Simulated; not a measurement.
**LuSb: settings compared**

The input file (plane waves):

```yaml
crystal:
  lattice:
    - [-2.950894, 3.138625, 0.0]
    - [2.950894, 0.0, 3.349823]
    - [2.950894, 3.138625, 0.0]
  atoms:
    - { symbol: Sb, position: [0.0, 0.0, 0.0] }
    - { symbol: Lu, position: [0.5, 0.0, 0.5] }
  symmetry: { tolerance: 0.0003 }
kpoints:
  mp_grid: { grid: [5, 5, 5], shift: [0, 0, 0] }
magnetization:
  spin_polarized: false
scf:
  occupations: { method: fermi_dirac }
hamiltonian:
  pseudopotentials: { kind: paw }
  xc: r2scan
basis:
  ecutwfc: 500
output:
  forces: true
  stress: true
  eigenvalues: true
  write_density: true
  write_potential: true
  elf: true
  volumetric_format: npy
```

Launch command:

```bash
dft run input.yaml --threads 1 --pin off --max-ram 2560MiB --backend cpu --events-out ev --progress --plain --runs-dir out
```

Origin of the cell: a known structure type with other elements, at an estimated volume, so it need not be a known compound.

The smearing width isn't typed, so it takes its default of 0.1 eV.

Output of this run (shortened):

```
Pseudopotentials: kind: paw
Pseudopotential: Sb, paw, valence charge 15, recommended cutoff 500 eV (meta_gga), Sb.paw
Pseudopotential: Lu, paw, valence charge 25, recommended cutoff 500 eV (meta_gga), Lu.paw
Functional definition: r2SCAN
  exchange = r2scan_x(k0 = k0, k1 = k1, a1 = a1)
  correlation = r2scan_c
Crystal: 2 atoms, lattice volume = 62.050 Å³
Basis set: ecut = 500 eV, 1557 PW (Γ), exchange–correlation on 128×144×128 points (64 copies of the dense FFT grid, shifted against one another)
Bands: 24, of which v1, the nominal top of the filled ones, is band 20 counted from 1 (19 counted from 0)
Symmetry: 8 space group operations
Space group: Fmmm (ITA 69), of the structure as read, at distance tolerance 1.2e-3 Å
[… 7 lines left out …]
Initial density: superposition of atomic densities (neutral atoms: chi_scale 0, normalization atom), corrected by the library's trained network
Functional: x = r2scan, c = r2scan; τ floored in thin density (d = 2e-4 eV/Å³)
SCF iter   1: F=—  HF=-21245.012365 eV  Δρ=6.66e-3  dr2=1.80e-2  dr2_τ=1.12e-2
SCF iter   2: F=—  HF=-21245.010892 eV  Δρ=4.71e-3  dr2=1.16e-2  dr2_τ=2.19e-3
SCF iter   3: F=—  HF=-21245.006275 eV  Δρ=2.87e-3  dr2=5.03e-3  dr2_τ=1.64e-4
SCF iter   4: F=—  HF=-21245.006404 eV  Δρ=4.52e-4  dr2=7.22e-5  dr2_τ=6.05e-6
SCF iter   5: F=—  HF=-21245.006436 eV  Δρ=2.11e-4  dr2=1.49e-5  dr2_τ=8.37e-7
SCF iter   6: F=—  HF=-21245.006447 eV  Δρ=5.27e-5  dr2=1.47e-6  dr2_τ=6.10e-8
SCF iter   7: F=—  HF=-21245.006448 eV  Δρ=1.93e-5  dr2=2.09e-7  dr2_τ=1.45e-8
SCF iter   8: F=-21245.006448 eV  HF=-21245.006448 eV  Δρ=6.27e-6  dr2=3.49e-8  dr2_τ=6.15e-10
SCF 1 converged in 8 iterations: F = -21245.006448 eV  dr2 = 3.49e-8
SCF converged after 8 iterations
Free energy (F): -21245.006448 eV
Harris-Foulkes:  -21245.006448 eV  (|F-HF|=9.81e-9)
Internal energy: -21244.997814 eV  (E = F + TS)
E sigma→0 (E₀):  -21245.002131 eV
Entropy (-TS):   -0.008634 eV (-4.317 meV/atom)
Fermi energy:    10.962355 eV
--- Per-component energies (eV) ---
  E_band       = -254.083391
  E_kinetic    = 622.812148
  E_local      = -8894.263359  (includes V_loc(G=0)·N_el)
  E_nonlocal   = 934.047978
  E_hartree    = 3799.913331
  E_xc         = -341.171877
  E_vxc        = -393.586881  (∫ρ·V_xc dr)
  E_paw        = -11986.515200  (= ΣΔE_a)
  E_vpaw       = -145.542285  (= ΣTr[D̂ρ^β])
  E_aug_tail   = 0.000012  (compensation charges beyond the density's cutoff)
  E_vtau       = 22.627936  (kinetic-family band-sum trace: ∫τ·v_τ [+ j·A + Jᵃ·Aᵃ] dr)
  E_ewald      = -5381.004406
  E_core_change = 1.183560  (= ΣΔE_core)
  E_smearing   = -0.008634  (= −TS)
  Σ components = -21245.006448   (vs F -21245.006448, Δ=0.00e0)
--- Forces (eV/Å), atoms counted from 1 ---
  atom   1  Sb     0.000000    -0.000000     0.000000
  atom   2  Lu     0.000000     0.000000     0.000000
  max |Σ_I F_I| component: 0.0 eV/Å
--- Stress (GPa, compression-positive) ---
        2.572595       0.000000      -0.000000
        0.000000      -5.422727       0.000000
       -0.000000       0.000000      -9.333556
  P = ⅓ Tr σ = -4.0612 GPa (-40.612 kbar)
```

The same input was run again with these changes:

1. `kpoints.mp_grid.grid` [5, 5, 5] → [8, 8, 8]
2. `scf.occupations.width` default → 0.001; `scf.mixing.preconditioner` default → kerker_dos
3. `kpoints.mp_grid.shift` [0, 0, 0] → [0.5, 0.5, 0.5]
4. `kpoints.mp_grid.grid` [5, 5, 5] → [5, 4, 6]; `scf.max_iter` default → 75

```json
{"run": "base", "end": "converged", "SCF iterations": "8", "P (GPa)": "-4.06", "max force component (eV/Å)": "0.000", "gap on mesh (eV)": "none", "moment (μB)": "–", "ΔE(σ→0) (meV/atom)": "0"}
{"run": "1", "end": "converged", "SCF iterations": "8", "P (GPa)": "-4.02", "max force component (eV/Å)": "0.000", "gap on mesh (eV)": "none", "moment (μB)": "–", "ΔE(σ→0) (meV/atom)": "-8.57"}
{"run": "2", "end": "converged", "SCF iterations": "13", "P (GPa)": "-4.04", "max force component (eV/Å)": "0.000", "gap on mesh (eV)": "none", "moment (μB)": "–", "ΔE(σ→0) (meV/atom)": "0.97"}
{"run": "3", "end": "converged", "SCF iterations": "7", "P (GPa)": "-4.09", "max force component (eV/Å)": "0.000", "gap on mesh (eV)": "–", "moment (μB)": "–", "ΔE(σ→0) (meV/atom)": "-18.38"}
{"run": "4", "end": "converged", "SCF iterations": "7", "P (GPa)": "-4.07", "max force component (eV/Å)": "0.000", "gap on mesh (eV)": "none", "moment (μB)": "–", "ΔE(σ→0) (meV/atom)": "-1.15"}
```

Energies are compared only where functional, datasets, charge and starting cell are the same.

Caveats of the base run: no spin-orbit coupling, though heavy elements are present; the k mesh is coarse if the cell is a metal.

Run 4: the k mesh keeps only part of the crystal's symmetry.

The base run ran for 11 s on 1 thread of Arm Neoverse V1, with other jobs on the host, peak memory 0.51 GiB, from the program's own first density.
